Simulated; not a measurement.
A free-standing Janus 2H monolayer of MoSTe, relaxed with r2SCAN: 3 runs in a PAW code, each a calculation of independent-particle optics. In-plane lattice: a = 3.368 Å, b = 3.368 Å, γ = 120.0°; thickness between the outer nuclei 3.35 Å. Mo is surrounded by 3 S at 2.43 Å and 3 Te at 2.71 Å; S is surrounded by 3 Mo at 2.43 Å; Te is surrounded by 3 Mo at 2.71 Å. No spin polarisation and no zero-point or thermal motion; the cell was built from a prototype and may be hypothetical.

```
CELL_PARAMETERS angstrom
3.36756 0.00000 0.00000
-1.68378 2.91640 0.00000
0.00000 0.00000 31.05335
ATOMIC_POSITIONS crystal
Mo 0.33333 0.66667 0.29433
S 0.66667 0.33333 0.34149
Te 0.66667 0.33333 0.23366
```
Two periodic directions, a and b.

On meshes this coarse, single peaks can be features of the mesh. No local fields, no excitons; the zone sum runs over the cells of the mesh, and ε∞ includes the bands left out of the spectrum. Up to four peaks are listed, those above 15 % of the tallest and inside the complete range; the four can differ from row to row.

```json
{"functional": "PBE", "k mesh": "6×6×1", "broadening (eV)": "0.1", "scissors (eV)": "0.00", "range (eV)": "0–12", "direct gap on the mesh before scissors (eV)": "1.38", "ε∞ xx": "4.89", "ε∞ yy": "4.89", "ε∞ zz": "2.80", "complete up to (eV)": "12.0", "tallest peaks of mean ε₂ (eV)": "1.90 2.70 3.20 3.50"}
{"functional": "r2SCAN", "k mesh": "6×6×1", "broadening (eV)": "0.1", "scissors (eV)": "0.00", "range (eV)": "0–12", "direct gap on the mesh before scissors (eV)": "1.47", "ε∞ xx": "4.56", "ε∞ yy": "4.56", "ε∞ zz": "2.65", "complete up to (eV)": "12.0", "tallest peaks of mean ε₂ (eV)": "2.05 2.75 3.40 3.75"}
{"functional": "PBE", "k mesh": "6×6×1", "broadening (eV)": "0.1", "scissors (eV)": "0.43 (to HSE06)", "range (eV)": "0–12", "direct gap on the mesh before scissors (eV)": "1.38", "ε∞ xx": "4.39", "ε∞ yy": "4.39", "ε∞ zz": "2.66", "complete up to (eV)": "12.0", "tallest peaks of mean ε₂ (eV)": "2.35 3.10 3.60 3.95"}
```

A sheet's ε refers to the whole height of the cell: ε − 1 falls as one over that height, zz lacks the depolarisation, and means are over the plane.

The fundamental gap is indirect (0.96 eV with PBE on 6×6×1); the table holds the direct one.

Spin-orbit coupling is left out, which matters wherever the heavy atoms make up the band edges.

Cost: 3 timed runs behind this (inputs of 3 atoms) took 19 to 40 s of wall time each, on 2 threads of AMD EPYC 7R13 (Zen 3). Launch command: `dft run input.yaml --threads 2 --pin off --max-ram 20275MiB --backend cpu --events-out ev --progress --plain --runs-dir out`. The hosts were shared, so the times are rough. The program was a development build.
